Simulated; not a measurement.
The calculation used an electronic-structure code, DFT PBE, scalar-relativistic, plane waves, PAW. All cells share a 420 eV cutoff and Γ-centred k meshes spaced at most about 0.3 Å⁻¹ (about 0.25 or finer for metals, 2π included). No spin polarisation.

Temperature and zero-point effects are left out.

Compare these two cells of Si2Sb5Se, each relaxed at this level.

A. Space group I4/mmm (No. 139), tetragonal, a = 8.345 Å, c = 5.962 Å. Around Si lie 4 Sb at 2.95 Å and 2 Si at 2.98 Å; Sb on a site of symmetry m2m is surrounded by 1 Se at 2.93 Å, 2 Si at 2.95 Å and 3 Sb at 2.97–2.98 Å; Sb on a site of symmetry 4/mmm is surrounded by 4 Sb at 2.97 Å and 2 Se at 2.98 Å; Se has 6 Sb at 2.93–2.98 Å.

B. Space group P3m1 (No. 156), trigonal, a = 4.151 Å, c = 16.657 Å. Around Si on its first site lie 1 Si at 2.38 Å and 3 Sb at 2.67 Å; Si on its second site has 1 Si at 2.38 Å and 3 Se at 2.50 Å; Sb on its first site has 3 Si at 2.67 Å; Sb on its second site has 3 Sb at 2.89 Å; around Se lie 3 Si at 2.50 Å; 3 more sites not described.

Task: Which form is favoured at zero pressure, and by what margin per atom?

Result: B is lower, by 151 meV/atom. A has space group I4/mmm (No. 139), 25.9 Å³/atom and no gap on its mesh; B has space group P3m1 (No. 156), 31.1 Å³/atom and no gap. Counting Sb or Si atoms around Se (for each partner element, those within 1.25 times its shortest distance or 1.15 times the sum of covalent radii, where it is the nearest in units of that sum or under 1.3), A has Se 6 and B has Se 3. A holds Sb–Sb bonds in all directions (shortest 2.97 Å); B holds Si–Si pairs (shortest 2.38 Å) and Sb–Sb nets (shortest 2.89 Å). Even the lower one lies +0.09 eV/atom against the reference forms of the elements (uncorrected), so neither is stable at this level. Both come from invented guesses.

Weakly bound directions are ill-defined at this level, which has no dispersion term (P3m1), and this can change margins and order among such cells. Spin–orbit coupling, which can matter for Sb, is left out. Cells relaxed within their symmetry can be saddle points.
